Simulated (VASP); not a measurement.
ZnGe2N2, 10 atoms in the cell. The structure is hexagonal, space group P6_3/mmc (No. 194). The conventional cell has a = 3.553 Å, b = 3.553 Å, c = 12.632 Å, α = 90.00°, β = 90.00°, γ = 120.00°. Zn (site symmetry -6m2) is surrounded by 6 N at 2.77 Å and 6 Ge at 3.08 Å. Ge (site symmetry 3m) is surrounded by 4 N at 2.10 to 2.15 Å. N (site symmetry 3m) is surrounded by 4 Ge at 2.10 to 2.15 Å. The cell was built by a generator and needn't be a form met in nature.

| Quantity | Value |
| --- | --- |
| Program | VASP 6.6.1 |
| Task | relaxation of cell and atoms |
| Functional | PBE |
| Potentials or basis | VASP PAW PBE potentials, release 64 (Zn, Ge_d, N) |
| Cutoff | 520 eV |
| k mesh | 5 × 5 × 1 |
| Occupations | gaussian, width 0.15 eV |
| Spin | no spin polarisation |
| Further INCAR settings | PREC = Normal; LREAL = Auto; ALGO = Fast; EDIFF = 0.0001; IBRION = 2; EDIFFG = -0.08; NSW = 24; ISIF = 3 |

Potentials or basis: VASP PAW PBE potentials, release 64 (Zn, Ge_d, N).

Launch:

```bash
$ cat potpaw_PBE.64/Zn/POTCAR potpaw_PBE.64/Ge_d/POTCAR potpaw_PBE.64/N/POTCAR > POTCAR
$ mpirun -np 1 vasp_std > vasp.out
```

Hardware: 1 thread of Intel(R) Xeon(R) Platinum 8488C (Sapphire Rapids), with other jobs on the host.

Question: Estimate the wall time of this run.

Answer: It took 5.2 min on 1 thread of Intel(R) Xeon(R) Platinum 8488C (Sapphire Rapids) (shared host), peak memory 0.19 GiB. Counts: scf iterations 183, k points 5, ion steps 22.
